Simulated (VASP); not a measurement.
Write the native input for VASP 6.6.1 that does the following.

```
Task                   : band structure
Functional             : PBEsol
Potentials or basis    : VASP PAW PBE potentials, release 64 (In_d, Al, N)
Cutoff                 : 520 eV
k mesh                 : 10 × 6 × 10
Occupations            : gaussian, width 0.02 eV
Spin                   : no spin polarisation
Further INCAR settings : ALGO = Fast; EDIFF = 1e-07
```

The structure of AlIn3N4 lies in POSCAR:

```
AlIn3N4
1.0
   -3.4511541600      0.0000000000      0.0000000000
    0.0000000000      5.9775743400      0.0000000000
    1.7255770800     -2.9887871700     -5.5342168300
In Al N
3 1 4
Direct
    0.7503564900      0.4170231600      0.5007130000
    0.2503564900      0.9170231600      0.5007130000
    0.0003565100      0.3336898400      0.0007130000
    0.5003565100      0.8336898400      0.0007130000
    0.5596435000      0.2263101600      0.1192870000
    0.0596434900      0.7263101600      0.1192870000
    0.8096435000      0.1429768300      0.6192870000
    0.3096435000      0.6429768400      0.6192870000
```

The cell comes from a database or a generator and needn't be the stable form of this composition.

These files were run (other wordings do the same):

INCAR

```
PREC = Accurate ; ENCUT = 520
EDIFF = 1E-7 ; ISMEAR = 0
SIGMA = 0.02 ; LREAL = F
LASPH = T ; NELM = 80
ALGO = Fast ; ISIF = 2
LWAVE = F ; LCHARG = F
GGA = PS ; KPAR = 2
```

KPOINTS

```
Automatic mesh
0
Gamma
  10 6 10
```

KPOINTS_OPT

```
path GXLTWRX1ZGYSW,L1Y,Y1Z
10
line-mode
reciprocal
 0.0000000000  0.0000000000  0.0000000000  G
 0.5486100861  0.0000000000 -0.2743050430  X

 0.5486100861  0.0000000000 -0.2743050430  X
 0.5486100861  0.3541697423 -0.4513899142  L

 0.5486100861  0.3541697423 -0.4513899142  L
 0.5000000000  0.5000000000 -0.5000000000  T

 0.5000000000  0.5000000000 -0.5000000000  T
 0.5000000000  0.5000000000 -0.2500000000  W

 0.5000000000  0.5000000000 -0.2500000000  W
 0.5000000000  0.0000000000  0.0000000000  R

 0.5000000000  0.0000000000  0.0000000000  R
 0.4513899139  0.0000000000  0.2743050430  X1

 0.4513899139  0.0000000000  0.2743050430  X1
 0.0000000000  0.0000000000  0.5000000000  Z

 0.0000000000  0.0000000000  0.5000000000  Z
 0.0000000000  0.0000000000  0.0000000000  G

 0.0000000000  0.0000000000  0.0000000000  G
 0.0000000000  0.6458302577 -0.3229151289  Y

 0.0000000000  0.6458302577 -0.3229151289  Y
 0.0000000000  0.5000000000  0.0000000000  S

 0.0000000000  0.5000000000  0.0000000000  S
 0.5000000000  0.5000000000 -0.2500000000  W

 0.4513899139  0.6458302577 -0.5486100858  L1
 0.0000000000  0.6458302577 -0.3229151289  Y

 0.0000000000  0.3541697423  0.3229151289  Y1
 0.0000000000  0.0000000000  0.5000000000  Z
```

Potentials or basis: VASP PAW PBE potentials, release 64 (In_d, Al, N).

Command:

```bash
$ cat potpaw_PBE.64/In_d/POTCAR potpaw_PBE.64/Al/POTCAR potpaw_PBE.64/N/POTCAR > POTCAR
$ mpirun -np 2 vasp_std > vasp.out
```

It gave:

- Pressure: 1.4 GPa
- Largest force: 2.936 eV/Å
- Band gap on the k mesh: 0.36 eV, direct
- Band gap along the path: 0.36 eV, direct

Caveat: the PAW data sets were made with another functional, which shifts forces and pressure a little; spin-orbit coupling is left out, which moves the levels of the heavy elements.

Run time: 9.3 min on 2 MPI ranks on Intel(R) Xeon(R) 6975P-C (Granite Rapids) (shared host), peak memory 0.98 GiB a rank.
